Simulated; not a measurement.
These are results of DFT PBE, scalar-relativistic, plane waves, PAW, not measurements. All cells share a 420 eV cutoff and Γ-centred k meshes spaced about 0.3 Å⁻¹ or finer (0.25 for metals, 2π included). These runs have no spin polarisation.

These are static total energies at zero pressure.

Two forms of Ru₂S₃ were relaxed alike.

A.

Space group P-6m2 (No. 187). a = 3.564 Å, b = 3.564 Å, c = 7.437 Å, α = 90.00°, β = 90.00°, γ = 120.00°
| atom | site | symmetry | x | y | z |
| --- | --- | --- | --- | --- | --- |
| Ru | 2g | 3m. | 0.0000 | 0.0000 | 0.2979 |
| S | 2i | 3m. | 0.6667 | 0.3333 | 0.1661 |
| S | 1d | -6m2 | 0.3333 | 0.6667 | 0.5000 |

B.

Space group P-3m1 (No. 164). a = 3.451 Å, b = 3.451 Å, c = 9.242 Å, α = 90.00°, β = 90.00°, γ = 120.00°
| atom | site | symmetry | x | y | z |
| --- | --- | --- | --- | --- | --- |
| Ru | 2d | 3m. | 0.3333 | 0.6667 | 0.1877 |
| S | 2d | 3m. | 0.3333 | 0.6667 | 0.7004 |
| S | 1a | -3m. | 0.0000 | 0.0000 | 0.0000 |

Question: Which would you expect to be lower, and how large is the difference?

Answer: A is lower, by 91 meV/atom. A has space group P-6m2 (No. 187), 16.4 Å³/atom and no gap on its mesh; B has space group P-3m1 (No. 164), 19.1 Å³/atom and no gap. Counting S atoms around Ru (those within 1.25 times the shortest such distance or 1.15 times the sum of covalent radii; a plus sign parts nearer from farther groups), A and B both have Ru 3+3. Both come from trial cells of a structure search.

No dispersion correction is applied, so the spacing and binding between layers, chains or molecules are poorly described (P-3m1), and this can change margins and order among such cells. Trial moments fell under 0.15 μB along the way in P-6m2 and P-3m1; another start might hold them. With atoms moved at random, A came back. B had no clear such test and can be a saddle point.

Wall times, where recorded: PBE cell relaxation (4 runs, 5 atoms), 22 s to 2.3 min each on one thread; PBE phonon run, 3.3 min on 3 threads. They ran on Arm Neoverse V1. Launch command of the longest: `dft run input.yaml --threads 3 --pin off --max-ram 7680MiB --backend cpu --events-out ev --progress --plain --runs-dir out`. The times give a sense of scale, and aren't a controlled comparison. The hosts were shared, so the times are rough. The program was a development build.
